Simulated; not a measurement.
Input

```yaml
crystal:
  lattice:
    - [0.0, 2.4629815844, 2.4629815844]
    - [2.4629815844, 0.0, 2.4629815844]
    - [2.4629815844, 2.4629815844, 0.0]
  atoms:
    - { symbol: Ce, position: [0.0, 0.0, 0.0], spin: 1.0, spin_axis: [0, 0, 1] }
hamiltonian:
  xc: blyp
  pseudopotentials:
    kind: paw_fr
    paw:
      Ce: "pseudopotentials/Ce.paw"
basis:
  ecutwfc: 420
  fft_grid_basis: typed
kpoints:
  mp_grid: { grid: [11, 11, 11], shift: [0, 0, 0] }
magnetization:
  noncollinear: true
  spin_orbit: true
scf:
  occupations: { method: fermi_dirac, width: 0.05 }
```

Output

```
band count auto-derived: 32, from the close of a first SCF at 20 (N_el = 12.0; filled up to band 12; 20 by the electrons, moments and atoms)
Engine: dft, x86_64-unknown-linux-gnu
Pseudopotentials: kind: paw_fr
Pseudopotential: Ce, paw_fr, valence charge 12, recommended cutoff 420 eV (normal) 
Functional definition: BLYP
  parameter beta = 0.0042
  parameter a = 0.04918
  parameter b = 0.132
  parameter c = 0.2533
  parameter d = 0.349
  exchange = b88_x(beta = beta)
  correlation = lyp_c(a = a, b = b, c = c, d = d)
Crystal: 1 atoms, lattice volume = 29.882 Å³
Basis set: ecut = 420 eV, 561 PW (Γ), exchange–correlation on 48×48×48 points (8 copies of the dense FFT grid, shifted against one another)
Bands: 20, of which v1, the nominal top of the filled ones, is band 12 counted from 1 (11 counted from 0)
Symmetry: 8 space group operations + 8 with time reversal
Magnetic group: BNS 139.537 (UNI 1197), of the structure as read, at distance tolerance 3.1e-5 Å
k-points: 126 of 1331 (time reversal used)
Projection manifold: j_resolved (fully-relativistic pseudo-atomic orbitals)
Non-local potential: Ce, projectors of the file, l = 0: 3, l = 1: 4, l = 2: 4, l = 3: 6
PAW form: soft (Blöchl's): semilocal exchange-correlation on the pseudo side does not see the compensation charge
PAW frozen core: Ce, regenerated for the run's functional, and the local potential with it (the file was generated under x = pbe(κ = 0.804, μ = 0.2195149727645171), c = pbe(β = 0.06672455060314922))
PAW one-centre angular grid: Ce, 590 points (default); XC on its mesh's 2819 points in the sphere
Initial density: superposition of atomic densities (chi_scale 0.1, normalization cell)
Starting moments: Σ|m| = 1 μB on 1 of 1 site
Initial wavefunctions: pseudopotential atomic-orbital guess
Functional: x = b88, c = lyp
SCF iter   1: F=—  HF=-6603.951598 eV  |F-HF|=—  |Δ(HF+E_count)|=         —  Δρ=2.40e-1  dr2=1.09e1  dr2_m=1.78e-1  ethr=3.10e-3  |M|=2.14e-1 ∫|m|=2.16e-1 μB  |m|>n=0.0e0 m-floor=0.0e0 τ_xc=0.0e0  β_m=0.30  ⟨swp⟩=5.0  Hψ=15096  notcnv=0  defer=13
SCF iter   2: F=—  HF=-6601.159027 eV  |F-HF|=—  |Δ(HF+E_count)|=    2.79e0  Δρ=1.49e-1  dr2=3.78e0  dr2_m=8.49e-2  ethr=3.10e-3  |M|=2.02e-1 ∫|m|=2.02e-1 μB  |m|>n=0.0e0 m-floor=0.0e0 τ_xc=4.9e-6  β_m=0.30  ⟨swp⟩=8.8  Hψ=10417  notcnv=0  defer=173
...
SCF 2 converged in 8 iterations: F = -6600.670871 eV  dr2 = 4.32e-13
SCF converged after 26 iterations (18 of them on 20 bands)
Stability not checked: this state was not tested for a lower state beside it, because this non-collinear magnet's GGA is evaluated by the locally collinear projection, under which the energy is not smooth in the magnetisation (locally_collinear_gga; see scf.lower_state_search)
Magnetization: |M| = 0.0000 μB,  M = (+0.0000, +0.0000, +0.0000) μB
Absolute magnetization: 0.0000 μB (∫|m|, with the PAW one-centre terms)
  site 0: m = (+0.0000, -0.0000, +0.0000) μB, |m| = 0.0000 μB  (R = 1.44 Å)
Free energy (F): -6600.670871 eV
Harris-Foulkes:  -6600.670871 eV  (|F-HF|=3.64e-12)
Internal energy: -6600.646584 eV  (E = F + TS)
E sigma→0 (E₀):  -6600.658727 eV
Entropy (-TS):   -0.024287 eV (-24.287 meV/atom)
Fermi energy:    14.846826 eV
--- Per-component energies (eV) ---
  E_band       = 1.446648
  E_kinetic    = 371.951143
  E_local      = -359.527960  (includes V_loc(G=0)·N_el)
  E_nonlocal   = -40.225089
  E_hartree    = 118.917744
  E_xc         = -219.142275
  E_vxc        = -242.842536  (∫ρ·V_xc dr)
  E_paw        = -5507.747412  (= ΣΔE_a)
  E_vpaw       = 34.255614  (= ΣTr[D̂ρ^β])
  E_aug_tail   = 0.000000  (compensation charges beyond the density's cutoff)
  E_ewald      = -964.982442
  E_core_change = 0.109708  (= ΣΔE_core)
  E_smearing   = -0.024287  (= −TS)
  E_closure    = 0.000000  (closes the sum)
  Σ components = -6600.670871   (vs F -6600.670871, Δ=0.00e0)
--- Band table (eV; the first three rows and the last of 126) ---
  k-point 0: bands = ["-19.9159", "-19.9159", "-3.6338", "-3.6338", "-0.7007", "-0.7007", "-0.7007", "-0.7007", "11.8540", "11.8540", "14.7126", "14.7126", "15.1100", "15.1100", "15.1100", "15.1100", "15.3422", "15.3422", "15.8240", "15.8240", "15.9101", "15.9101", "15.9101", "15.9101", "16.4424", "16.4424", "16.4424", "16.4424", "16.5878", "16.5878", "19.3997", "19.3997"]
  k-point 1: bands = ["-19.8903", "-19.8903", "-3.6962", "-3.6962", "-0.8496", "-0.8496", "-0.7244", "-0.7244", "12.1618", "12.1618", "14.6465", "14.6465", "15.0984", "15.0984", "15.1167", "15.1167", "15.3432", "15.3432", "15.7003", "15.7003", "15.7686", "15.7686", "15.8905", "15.8905", "16.4574", "16.4574", "16.6965", "16.6965", "16.8005", "16.8005", "19.2734", "19.2734"]
  k-point 2: bands = ["-19.8204", "-19.8204", "-3.8760", "-3.8760", "-1.2061", "-1.2061", "-0.7872", "-0.7872", "12.8517", "12.8517", "14.5884", "14.5884", "15.0559", "15.0559", "15.1369", "15.1369", "15.3614", "15.3614", "15.5228", "15.5228", "15.6136", "15.6136", "15.8873", "15.8873", "16.4698", "16.4698", "17.0007", "17.0007", "17.1429", "17.1429", "19.1922", "19.1922"]
  k-point 125: bands = ["-19.4659", "-19.4659", "-4.6556", "-4.6556", "-2.2519", "-2.2519", "-1.5402", "-1.5402", "12.6340", "12.6340", "13.2655", "13.2655", "15.2575", "15.2575", "15.2796", "15.2797", "15.2860", "15.2860", "15.5206", "15.5206", "15.6382", "15.6382", "15.6847", "15.6847", "15.6986", "15.6986", "20.0095", "20.0095", "21.3025", "21.3025", "22.3682", "22.3682"]
```

The f occupation was not exhaustively searched.

The run behind this took 21 s of wall time on 4 threads (processor not recorded). The program was a development build.
